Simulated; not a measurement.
# Thickness series of a Pt/LiF/Al junction, part 4 of 6

Wanted: T(E), the conductance and its decay constant for Pt/LiF/Al. The lower electrode is Pt fcc(111), the upper one Al fcc(111); the barrier is LiF rock salt(111) (F and F faces). In the first transport cell, after relaxation, the nearest pair of electrode and barrier is Pt–F at 2.19 Å, along the normal, at the lower face and Al–F at 1.82 Å, along the normal, at the upper one. All share a net of side 2.878 Å, which strains the lower electrode by +2.5 %, the upper one by +0.8 % and the barrier by +0.0 %, against typed lattice constants near PBE's. The first steps treat the bulk electrodes alone.

PBE DFT, plane waves, PAW files (the session's first sound run).

So far, transmission at the Fermi level (a spin, zone mean): step 5 (the open system: T(E)) 3.2e-7. Also channels of the lower lead: step 5 2.14.

**6. Conductance on a fine mesh, atomic planes in the barrier 5, gap between the electrodes 8.6 Å**

Level of this step: PBE DFT, plane waves, PAW files; ballistic transmission by layer matching between semi-infinite leads.

System of this step: Pt/LiF/Al. The cell holds 21 atoms: 8 Pt, 3 F, 2 Li and 8 Al. Cell: a = 2.878 Å, b = 2.878 Å, c = 54.436 Å, α = 90.0°, β = 90.0°, γ = 120.0°. Regions: left electrode, 8 atoms (8 Pt); barrier, 5 atoms (3 F and 2 Li); right electrode, 8 atoms (8 Al). Vacuum lies along c.

The conductance needs T(E) within ten thermal energies of the Fermi level, on steps under 1.5 kT, and a finer mesh (30×30), since the current can rest on few wavevectors.

Input file input.yaml:

```yaml
crystal:
  lattice:
    - [2.878, 0.0, 0.0]
    - [-1.439, 2.4924211121, 0.0]
    - [0.0, 0.0, 54.4364391064]
  atoms:
    - { symbol: Pt, position: [0.66666667, 0.33333333, 0.1285903361] }
    - { symbol: Pt, position: [0.0, 0.0, 0.1695835167] }
    - { symbol: Pt, position: [0.33333333, 0.66666667, 0.2105766972] }
    - { symbol: Pt, position: [0.66666667, 0.33333333, 0.2515698778] }
    - { symbol: Pt, position: [0.0, 0.0, 0.2925630584] }
    - { symbol: Pt, position: [0.33333333, 0.66666667, 0.3335562389] }
    - { symbol: Pt, position: [0.66666667, 0.33333333, 0.3745494195] }
    - { symbol: Pt, position: [0.0, 0.0, 0.4153045287] }
    - { symbol: F, position: [0.0, 0.0, 0.4554971938] }
    - { symbol: Li, position: [0.33333333, 0.66666667, 0.4728879326] }
    - { symbol: F, position: [0.66666667, 0.33333333, 0.4975259141] }
    - { symbol: Li, position: [0.0, 0.0, 0.516586997] }
    - { symbol: F, position: [0.33333333, 0.66666667, 0.5397916832] }
    - { symbol: Al, position: [0.33333333, 0.66666667, 0.573213902] }
    - { symbol: Al, position: [0.66666667, 0.33333333, 0.6161450356] }
    - { symbol: Al, position: [0.0, 0.0, 0.6586891403] }
    - { symbol: Al, position: [0.33333333, 0.66666667, 0.701233245] }
    - { symbol: Al, position: [0.66666667, 0.33333333, 0.7437773498] }
    - { symbol: Al, position: [0.0, 0.0, 0.7863214545] }
    - { symbol: Al, position: [0.33333333, 0.66666667, 0.8288655592] }
    - { symbol: Al, position: [0.66666667, 0.33333333, 0.8714096639] }
kpoints:
  mp_grid: { grid: [12, 12, 1] }
scf:
  occupations: { method: fermi_dirac, width: 0.1 }
  max_iter: 150
hamiltonian:
  xc: pbe
output:
  transmission:
    kmesh: [30, 30]
    e_range: [-0.26, 0.27]
    de: 0.0375
    leads: [[3, 4], [17, 18]]
```

Command:

```
$ dft run input.yaml --threads 4 --pin off --max-ram 10240MiB --backend cpu --events-out ev --progress --plain --runs-dir out
```

Numbers of over 12 decimals in the logs are rounded to 6 here.

Output:

```text
[...]
Crystal: 21 atoms, lattice volume = 390.483 Å³
Basis set: ecut = 420 eV, 7645 PW (Γ)
Bands: 119, of which v1, the nominal top of the filled ones, is band 98 counted from 1 (97 counted from 0)
Symmetry: 6 space group operations
[...]
k-points: 19 of 144 (time reversal used)
[...]
SCF iter   1: F=—  HF=-107324.224817 eV  |F-HF|=—  |Δ(HF+E_count)|=         —  Δρ=2.10e-2  dr2=1.95e2  ethr=1.77e-3  ⟨swp⟩=6.8  Hψ=9040  notcnv=0  defer=60
[...]
SCF iter  11: F=-107323.699196 eV  HF=-107323.699196 eV  |F-HF|=2.03e-8  |Δ(HF+E_count)|=  6.26e-10  Δρ=1.26e-6  dr2=2.15e-8  ethr=5.13e-11  ⟨swp⟩=2.3  Hψ=4189  notcnv=0
SCF 1 converged in 11 iterations: F = -107323.699196 eV  dr2 = 2.15e-8
[...]
transmission: 403 of 4004 steps passed
transmission: 802 of 4004 steps passed
[...]
transmission: 4004 of 4004 steps passed
SCF converged after 11 iterations
Free energy (F): -107323.699196 eV
[...]
Internal energy: -107323.119692 eV  (E = F + TS)
E sigma→0 (E₀):  -107323.409444 eV
Entropy (-TS):   -0.579504 eV (-27.595 meV/atom)
Fermi energy:    9.185910 eV
[...]
--- Band table (eV; the first three rows and the last of 19) ---
  k-point 0: bands = [... 94 lower, 8.1329, 8.1329, 8.3594, 8.6114, 8.6114, 9.0221, 9.0221, 9.2613, ... 17 higher]
  k-point 1: bands = [... 94 lower, 7.9362, 8.1642, 8.2668, 8.5825, 8.6301, 9.0405, 9.1420, 9.2822, ... 17 higher]
  k-point 2: bands = [... 94 lower, 8.1522, 8.2436, 8.3641, 8.6730, 9.0637, 9.0857, 9.3365, 9.8756, ... 17 higher]
  k-point 18: bands = [... 94 lower, 8.7439, 8.7670, 8.8279, 8.8415, 8.9712, 8.9843, 9.0043, 9.1749, ... 17 higher]
--- Transmission ---
  basis      : 61 plane waves across, 44 finite elements along
  points     : 91, standing for a mesh of 30 x 30
  filling    : by the input's occupations and mesh, since the crystals that have channels conduct as metals do. If one of these is a semiconductor, that mesh has misplaced its level
[...]
filled         : 27.8 meV over the level at which it is neutral
    channels       : 1.983333e0 a spin
    conductance    : 2.1378e15 S/m² at 300 K; may be off by some 0.0 % by where its bands' edges are placed, 2.0 % from the k-mesh, 2.6 % from the distance to neutral
    slowest decay  : 0.0628 /Å at (0.3333, 0.3000)
[...]
filled         : 46.8 meV under the level at which it is neutral
    channels       : 1.321111e0 a spin
[...]
slowest decay  : 0.0364 /Å at (0.3333, 0.3000)
  junction   : crystal 0 to crystal 1, 14.11 to 38.63 Å
    transmission   : 2.229891e-4 a spin
    conductance    : 2.4226e11 S/m² at 300 K (2.1354e11 on every other point, 2.4224e11 on every other energy)
    error estimate : 0.0 % from the energy spacing and 0.7 % from band edges of the leads and from resonances (wavevectors taken as independent; lower de), 13.6 % from the k-mesh, 14.5 % from the steps of its leads' Hamiltonians or their offsets (lay more layers), 7.7 % from the distance to neutral
    resistance     : 4.1272e0 Ω µm² beyond half of each lead's own
```

Elapsed: 59 s, on 4 threads of Intel Xeon Platinum 8559C (Emerald Rapids), shared host; peak memory 1.6 GiB; 3.4 min of CPU time.

Numbers from this step:

* free energy: -107323.6992 eV
* Fermi energy: 9.186 eV
* transmission at the Fermi level (a spin, zone mean): 2.23e-4
* channels of the lower lead: 1.983
* channels of the upper lead: 1.321
* potential step in the lower lead: 11.1 meV
* ballistic conductance of the lower lead: 2.14e15 S/m²
* ballistic conductance of the upper lead: 1.43e15 S/m²
* junction conductance: 2.42e11 S/m²
* error estimates by source, in the log's order: 0, 0.7, 13.6, 14.5, 7.7 %
* resistance-area product beyond the leads: 4.127 Ω um²

One spin. The transmission, zone mean by energy, zero at the Fermi level:

| energy (eV) | transmission, zone mean |
| --- | --- |
| -0.260 | 1.9e-4 |
| -0.223 | 1.8e-4 |
| -0.185 | 1.8e-4 |
| -0.147 | 1.8e-4 |
| -0.110 | 1.8e-4 |
| -0.072 | 1.9e-4 |
| -0.035 | 2.1e-4 |
| 0.003 | 2.2e-4 |
| 0.040 | 2.4e-4 |
| 0.077 | 2.5e-4 |
| 0.115 | 2.8e-4 |
| 0.152 | 2.8e-4 |
| 0.190 | 2.8e-4 |
| 0.228 | 3.1e-4 |
| 0.265 | 2.8e-4 |

One spin. Open channels, zone mean against energy, zero at the Fermi level:

| energy (eV) | lower lead | upper lead |
| --- | --- | --- |
| -0.260 | 2.14 | 1.27 |
| -0.223 | 2.22 | 1.27 |
| -0.185 | 2.22 | 1.30 |
| -0.147 | 2.2 | 1.27 |
| -0.110 | 2.11 | 1.27 |
| -0.072 | 2.09 | 1.27 |
| -0.035 | 2.08 | 1.29 |
| 0.003 | 1.98 | 1.32 |
| 0.040 | 1.93 | 1.37 |
| 0.077 | 1.74 | 1.37 |
| 0.115 | 1.62 | 1.37 |
| 0.152 | 1.44 | 1.40 |
| 0.190 | 1.30 | 1.40 |
| 0.228 | 1.23 | 1.41 |
| 0.265 | 1.18 | 1.39 |

Transmission over k1 and k2. At 0.0025 eV from the Fermi level.

Ten even steps from '_' (0.00 × 1e-3) to '@' (1.50 × 1e-3), each cell a mean:
```
::..__--::::..________..::::--..::__..__________________..__
..__**##====::________..--==**::**__..______________________
____##--::::..____________..::::====________________________
____==::......______________......::==..____________________
____......______________________........____________________
________________................____________________________
________________....::::::::::....__________________________
____::__________....::----------::....__________..__________
____++..________..::::============--::..________..++..__....
..__%%::..______....::====++========--::....____..::==++....
__..----::..____....::--==++--::==++==--::....__..::::++__..
::::..%%==::..____....::--========++====::....____....::@@__
......__--==..________..::--==++==++====::::..______....**__
__________::::__________..::----======--::::..________..--..
__________________________....::::::::::::....______________
____________________________..................______________
______________________..______..________________________..__
______________________::--........______________........==__
________________________::++::::....____________..::::::**__
____________________________%%::==--::..________..::--++%%__
....____________________........**----..________..----**__..
__::..__________________....::__::..____________________..::
```
Columns: k1 (b1) from -0.5 to 0.467; rows upwards: k2 (b2) from -0.5 to 0.467.

G = 2.4e11 S/m² (1/G = 4.13 Ω µm²). The largest error estimate is 14 %, from the leads' potential steps. In the worse lead the potential repeats within 16 meV, which the program lets pass, though it still puts 14 % of error on the junction's conductance through them. By hand, Landauer's formula with T at one energy: G = (e²/h) ΣT / A = 3.874e-5 S × 4.5e-4 / 7.173 Å² = 2.4e11 S/m², with T summed over both spins. The printed value averages T over the Fermi window and is 1.0 times this.

**7. Conductance on a fine mesh, atomic planes in the barrier 7, gap between the electrodes 10.96 Å**

System of this step: Pt/LiF/Al. The cell holds 23 atoms: 8 Pt, 4 F, 3 Li and 8 Al. Cell: a = 2.878 Å, b = 2.878 Å, c = 56.800 Å, α = 90.0°, β = 90.0°, γ = 120.0°. Regions: left electrode, 8 atoms (8 Pt); barrier, 7 atoms (4 F and 3 Li); right electrode, 8 atoms (8 Al). Vacuum lies along c.

Barrier layers are added or taken out in the middle, and the relaxed faces stay.

Input file input.yaml:

```yaml
crystal:
  lattice:
    - [2.878, 0.0, 0.0]
    - [-1.439, 2.4924211121, 0.0]
    - [0.0, 0.0, 56.7995555174]
  atoms:
    - { symbol: Pt, position: [0.66666667, 0.33333333, 0.123240401] }
    - { symbol: Pt, position: [0.0, 0.0, 0.1625280813] }
    - { symbol: Pt, position: [0.33333333, 0.66666667, 0.2018157616] }
    - { symbol: Pt, position: [0.66666667, 0.33333333, 0.2411034419] }
    - { symbol: Pt, position: [0.0, 0.0, 0.2803911222] }
    - { symbol: Pt, position: [0.33333333, 0.66666667, 0.3196788025] }
    - { symbol: Pt, position: [0.66666667, 0.33333333, 0.3589664828] }
    - { symbol: Pt, position: [0.0, 0.0, 0.3980259965] }
    - { symbol: F, position: [0.0, 0.0, 0.4365464664] }
    - { symbol: Li, position: [0.33333333, 0.66666667, 0.4532136724] }
    - { symbol: F, position: [0.66666667, 0.33333333, 0.4768266033] }
    - { symbol: Li, position: [0.0, 0.0, 0.4949583366] }
    - { symbol: F, position: [0.33333333, 0.66666667, 0.5184919231] }
    - { symbol: Li, position: [0.66666667, 0.33333333, 0.5366991473] }
    - { symbol: F, position: [0.0, 0.0, 0.5589384145] }
    - { symbol: Al, position: [0.0, 0.0, 0.5909701189] }
    - { symbol: Al, position: [0.33333333, 0.66666667, 0.6321151248] }
    - { symbol: Al, position: [0.66666667, 0.33333333, 0.6728892038] }
    - { symbol: Al, position: [0.0, 0.0, 0.7136632828] }
    - { symbol: Al, position: [0.33333333, 0.66666667, 0.7544373619] }
    - { symbol: Al, position: [0.66666667, 0.33333333, 0.7952114409] }
    - { symbol: Al, position: [0.0, 0.0, 0.8359855199] }
    - { symbol: Al, position: [0.33333333, 0.66666667, 0.876759599] }
kpoints:
  mp_grid: { grid: [12, 12, 1] }
scf:
  occupations: { method: fermi_dirac, width: 0.1 }
  max_iter: 150
hamiltonian:
  xc: pbe
output:
  transmission:
    kmesh: [30, 30]
    e_range: [-0.26, 0.27]
    de: 0.0375
    leads: [[3, 4], [19, 20]]
```

Output:

```text
[...]
Crystal: 23 atoms, lattice volume = 407.434 Å³
Basis set: ecut = 420 eV, 7977 PW (Γ)
Bands: 126, of which v1, the nominal top of the filled ones, is band 103 counted from 1 (102 counted from 0)
Symmetry: 6 space group operations
[...]
k-points: 19 of 144 (time reversal used)
[...]
SCF iter   1: F=—  HF=-108340.396581 eV  |F-HF|=—  |Δ(HF+E_count)|=         —  Δρ=2.06e-2  dr2=2.13e2  ethr=1.77e-3  ⟨swp⟩=6.8  Hψ=9685  notcnv=0  defer=82
[...]
SCF iter  10: F=-108339.848130 eV  HF=-108339.848131 eV  |F-HF|=8.67e-8  |Δ(HF+E_count)|=   2.26e-8  Δρ=2.71e-6  dr2=9.98e-8  ethr=4.88e-11  ⟨swp⟩=13.1  Hψ=8761  notcnv=0
SCF 1 converged in 10 iterations: F = -108339.848130 eV  dr2 = 9.98e-8
[...]
transmission: 430 of 4277 steps passed
transmission: 856 of 4277 steps passed
[...]
transmission: 4277 of 4277 steps passed
SCF converged after 10 iterations
Free energy (F): -108339.848130 eV
[...]
Internal energy: -108339.268567 eV  (E = F + TS)
E sigma→0 (E₀):  -108339.558349 eV
Entropy (-TS):   -0.579563 eV (-25.198 meV/atom)
Fermi energy:    8.987621 eV
[...]
--- Band table (eV; the first three rows and the last of 19) ---
  k-point 0: bands = [... 99 lower, 7.9352, 7.9352, 8.1632, 8.4134, 8.4134, 8.8239, 8.8239, 9.0630, ... 19 higher]
  k-point 1: bands = [... 99 lower, 7.7386, 7.9664, 8.0690, 8.3851, 8.4321, 8.8423, 8.9455, 9.0839, ... 19 higher]
  k-point 2: bands = [... 99 lower, 7.9492, 8.0456, 8.1674, 8.4750, 8.8677, 8.8875, 9.1382, 9.6730, ... 19 higher]
  k-point 18: bands = [... 99 lower, 8.5461, 8.5688, 8.6258, 8.6430, 8.7730, 8.7864, 8.8059, 8.9805, ... 19 higher]
--- Transmission ---
  basis      : 61 plane waves across, 47 finite elements along
  points     : 91, standing for a mesh of 30 x 30
[...]
filled         : 27.6 meV over the level at which it is neutral
    channels       : 1.983333e0 a spin
[...]
slowest decay  : 0.0622 /Å at (0.3333, 0.3000)
[...]
filled         : 47.2 meV under the level at which it is neutral
    channels       : 1.321111e0 a spin
[...]
slowest decay  : 0.0366 /Å at (0.3333, 0.3000)
  junction   : crystal 0 to crystal 1, 14.11 to 41.00 Å
    transmission   : 6.636216e-6 a spin
[...]
resistance     : 1.3905e2 Ω µm² beyond half of each lead's own
```

The job ended after 63 s (4 threads; peak memory 1.7 GiB; 3.7 min of CPU time).

Numbers from this step:

```
free energy                                         : -108339.8481 eV
Fermi energy                                        : 8.988 eV
transmission at the Fermi level (a spin, zone mean) : 6.64e-6
potential step in the lower lead                    : 10.8 meV
junction conductance                                : 7.19e9 S/m²
error estimates by source, in the log's order       : 0.1, 2, 11.9, 10.6, 5.9 %
resistance-area product beyond the leads            : 139.1 Ω um²
```

One spin. Table of transmission, zone mean by energy, zero at the Fermi level:

| energy (eV) | transmission, zone mean |
| --- | --- |
| -0.260 | 5.7e-6 |
| -0.223 | 5.6e-6 |
| -0.185 | 5.6e-6 |
| -0.147 | 5.7e-6 |
| -0.110 | 5.8e-6 |
| -0.072 | 5.8e-6 |
| -0.035 | 6.3e-6 |
| 0.003 | 6.6e-6 |
| 0.040 | 7.1e-6 |
| 0.077 | 7.2e-6 |
| 0.115 | 7.7e-6 |
| 0.152 | 7.9e-6 |
| 0.190 | 8.0e-6 |
| 0.228 | 8.2e-6 |
| 0.265 | 8.3e-6 |

One spin. Open channels, zone mean against energy, zero at the Fermi level:

| energy (eV) | lower lead | upper lead |
| --- | --- | --- |
| -0.260 | 2.14 | 1.27 |
| -0.223 | 2.22 | 1.28 |
| -0.185 | 2.22 | 1.30 |
| -0.147 | 2.2 | 1.27 |
| -0.110 | 2.11 | 1.27 |
| -0.072 | 2.10 | 1.27 |
| -0.035 | 2.06 | 1.29 |
| 0.003 | 1.98 | 1.32 |
| 0.040 | 1.93 | 1.37 |
| 0.077 | 1.74 | 1.37 |
| 0.115 | 1.62 | 1.37 |
| 0.152 | 1.44 | 1.40 |
| 0.190 | 1.30 | 1.40 |
| 0.228 | 1.23 | 1.41 |
| 0.265 | 1.18 | 1.39 |

Transmission over k1 and k2. At 0.0025 eV from the Fermi level.

Ten even steps from '0' (0.00 × 1e-5) to '9' (3.67 × 1e-5), each cell a mean:
```
311321000000223221100000000011
117753100001347361100000000000
007422100000012355100000000000
004221100000001122410000000000
000000111000001111010000000000
000000011111111110000000000000
000000001223333211000000000000
001000001235555432100000100000
105100001246888864310000142111
219320011246898887531110125512
114422011235897589753111123622
321842101123589889864211112391
111134100011357889864210001260
000001100000124566654210000020
000000000000012233333210000000
000000000000001111211111000000
000000000000001111000011100000
000000000001311110000000111230
000000000000253221000000122360
100000000000118453200000134591
210000000000112264310000134621
121000000000113021000000000113
```
Columns: k1 (b1) from -0.5 to 0.467; rows upwards: k2 (b2) from -0.5 to 0.467.

G = 7.2e9 S/m² (1/G = 139 Ω µm²), 0.030 times the step before of this kind. The largest error estimate is 12 %, from the mesh across the current. In the worse lead the potential repeats within 16 meV, which the program lets pass, though it still puts 11 % of error on the junction's conductance through them.

**8. Conductance, 25 atoms**

System of this step: Pt/LiF/Al. The cell holds 25 atoms: 8 Pt, 5 F, 4 Li and 8 Al. Its edges and angles: a = 2.878 Å, b = 2.878 Å, c = 59.163 Å, α = 90.0°, β = 90.0°, γ = 120.0°. Regions: left electrode, 8 atoms (8 Pt); barrier, 9 atoms (5 F and 4 Li); right electrode, 8 atoms (8 Al). Vacuum lies along c.

Barrier layers are added or taken out in the middle, and the relaxed faces stay.

Input file input.yaml:

```yaml
crystal:
  lattice:
    - [2.878, 0.0, 0.0]
    - [-1.439, 2.4924211121, 0.0]
    - [0.0, 0.0, 59.1626719284]
  atoms:
    - { symbol: Pt, position: [0.66666667, 0.33333333, 0.1183178476] }
    - { symbol: Pt, position: [0.0, 0.0, 0.1560362721] }
    - { symbol: Pt, position: [0.33333333, 0.66666667, 0.1937546967] }
    - { symbol: Pt, position: [0.66666667, 0.33333333, 0.2314731213] }
    - { symbol: Pt, position: [0.0, 0.0, 0.2691915458] }
    - { symbol: Pt, position: [0.33333333, 0.66666667, 0.3069099704] }
    - { symbol: Pt, position: [0.66666667, 0.33333333, 0.3446283949] }
    - { symbol: Pt, position: [0.0, 0.0, 0.3821277665] }
    - { symbol: F, position: [0.0, 0.0, 0.4191096252] }
    - { symbol: Li, position: [0.33333333, 0.66666667, 0.435111098] }
    - { symbol: F, position: [0.66666667, 0.33333333, 0.4577808649] }
    - { symbol: Li, position: [0.0, 0.0, 0.4751883679] }
    - { symbol: F, position: [0.33333333, 0.66666667, 0.4977568989] }
    - { symbol: Li, position: [0.66666667, 0.33333333, 0.5151310604] }
    - { symbol: F, position: [0.0, 0.0, 0.5377246521] }
    - { symbol: Li, position: [0.33333333, 0.66666667, 0.5552046308] }
    - { symbol: F, position: [0.66666667, 0.33333333, 0.5765556018] }
    - { symbol: Al, position: [0.66666667, 0.33333333, 0.6073078737] }
    - { symbol: Al, position: [0.0, 0.0, 0.6468094372] }
    - { symbol: Al, position: [0.33333333, 0.66666667, 0.6859548897] }
    - { symbol: Al, position: [0.66666667, 0.33333333, 0.7251003423] }
    - { symbol: Al, position: [0.0, 0.0, 0.7642457948] }
    - { symbol: Al, position: [0.33333333, 0.66666667, 0.8033912473] }
    - { symbol: Al, position: [0.66666667, 0.33333333, 0.8425366999] }
    - { symbol: Al, position: [0.0, 0.0, 0.8816821524] }
kpoints:
  mp_grid: { grid: [12, 12, 1] }
scf:
  occupations: { method: fermi_dirac, width: 0.1 }
  max_iter: 150
hamiltonian:
  xc: pbe
output:
  transmission:
    kmesh: [30, 30]
    e_range: [-0.26, 0.27]
    de: 0.0375
    leads: [[3, 4], [21, 22]]
```

Output:

```text
[...]
Crystal: 25 atoms, lattice volume = 424.385 Å³
Basis set: ecut = 420 eV, 8285 PW (Γ)
Bands: 133, of which v1, the nominal top of the filled ones, is band 108 counted from 1 (107 counted from 0)
Symmetry: 6 space group operations
[...]
k-points: 19 of 144 (time reversal used)
[...]
channels       : 1.983333e0 a spin
[...]
slowest decay  : 0.0625 /Å at (0.3333, 0.3000)
[...]
filled         : 47.4 meV under the level at which it is neutral
    channels       : 1.321111e0 a spin
[...]
slowest decay  : 0.0367 /Å at (0.3333, 0.3000)
  junction   : crystal 0 to crystal 1, 14.11 to 43.36 Å
    transmission   : 2.190117e-7 a spin
[...]
resistance     : 4.1903e3 Ω µm² beyond half of each lead's own
[key lines of the parts left out:]
SCF converged after 11 iterations
Free energy (F): -109355.999796 eV
Fermi energy:    8.805499 eV
```

Run time: 65 s. Hardware: 4 threads; peak memory 1.8 GiB; 3.9 min of CPU time.

One spin. The transmission, zone mean by energy, zero at the Fermi level:

| energy (eV) | transmission, zone mean |
| --- | --- |
| -0.260 | 2.0e-7 |
| -0.223 | 1.9e-7 |
| -0.185 | 1.9e-7 |
| -0.147 | 1.9e-7 |
| -0.110 | 1.9e-7 |
| -0.072 | 2.0e-7 |
| -0.035 | 2.2e-7 |
| 0.003 | 2.2e-7 |
| 0.040 | 2.3e-7 |
| 0.077 | 2.4e-7 |
| 0.115 | 2.4e-7 |
| 0.152 | 2.4e-7 |
| 0.190 | 2.5e-7 |
| 0.228 | 2.6e-7 |
| 0.265 | 2.5e-7 |

G = 2.4e8 S/m² (1/G = 4190 Ω µm²), 0.033 times the step before of this kind. The largest error estimate is 14 %, from the mesh across the current. In the worse lead the potential repeats within 16 meV, which the program lets pass, though it still puts 11 % of error on the junction's conductance through them.

(Part 4 of 6 ends here.)

[Logs are printed without paths, hosts, clocks, repeated set-up lines and the standing remarks that a program may print on its own settings, such as how far it seeks lower states.]

[Hosts, paths, dates, database ids (printed as entryN), source tags and the programs' standing remarks are cut or masked in the printed files.]
